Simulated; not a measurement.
Theory: DFT PBE, scalar-relativistic, plane waves, PAW. The screen uses 420 eV, coarse Γ-centred meshes (up to 0.6 Å⁻¹ on the start cell), Gaussian smearing of 0.2 eV, tolerances of 0.08 eV/Å and 0.8 GPa and 16 steps at most, with the symmetry of each start kept. No spin polarisation. Energies are free energies per atom, good to about 0.1 eV/atom between metallic cells, end volumes are rough, and groups of ends are read at 0.1 Å.

Two unrelaxed guesses for Zr2Te3Pd2:

A.

```xyz
7
Lattice="3.2549 1.8792 5.2003 -3.2549 1.8792 5.2003 0.0000 -3.7585 5.2003" Properties=species:S:1:pos:R:3 pbc="T T T"
Zr    0.0000    0.0000    0.0000
Zr    0.0000    0.0000    7.8004
Te    0.0000    1.8792    5.2003
Te   -1.6275   -0.9396    5.2003
Te    1.6275   -0.9396    5.2003
Pd    0.0000    0.0000   11.8722
Pd    0.0000    0.0000    3.7286
```

B.

```xyz
7
Lattice="3.0719 1.7736 4.8893 -3.0719 1.7736 4.8893 0.0000 -3.5471 4.8893" Properties=species:S:1:pos:R:3 pbc="T T T"
Zr    0.0000    0.0000    0.0000
Zr    0.0000    0.0000    7.3340
Te    0.0000   -1.7736    2.4447
Te    1.5360    0.8868    2.4447
Te   -1.5360    0.8868    2.4447
Pd    0.0000    0.0000    3.5222
Pd    0.0000    0.0000   11.1457
```

Question: Which is lower as given, and which after relaxing?

Answer: As given, A is lower by 1.95 eV/atom. Relaxed, both fall into the same structure. A goes from R-3m at 27.3 Å³/atom to R-3m at 24.2 Å³/atom and gains 0.67 eV/atom. B goes from R-3m at 22.8 Å³/atom to R-3m at 23.8 Å³/atom and gains 2.62 eV/atom. The closest pair in A goes from Te–Pd at 2.39 Å to Zr–Pd at 2.54 Å. The closest pair in B goes from Te–Pd at 2.08 Å to Zr–Pd at 2.54 Å. At the end, in A: around Zr on its first site lie 2 Pd at 2.54 Å and 6 Te at 3.22 Å; Te has 2 Pd at 2.85 Å, 2 Zr at 3.00 Å, 2 Zr at 3.22 Å and 4 Te at 3.22 Å; around Pd lie 1 Zr at 2.54 Å and 3 Te at 2.85 Å; 1 more site not described. The lowest end among all the guesses of this search lies 0.55 eV/atom under the better of the two.

Spin–orbit coupling, which can matter for Te, is left out.

Of two of the runs behind this (PBE cell relaxation; inputs of 7 atoms), the shorter took 52 s of wall time and the longer 65 s, on one thread of Intel Xeon at 2.7 GHz. Launch command: `dft run input.yaml --threads 1 --pin off --max-ram 2560MiB --backend cpu --events-out ev --progress --plain --runs-dir out`. The hosts were shared, and the program was a development build.
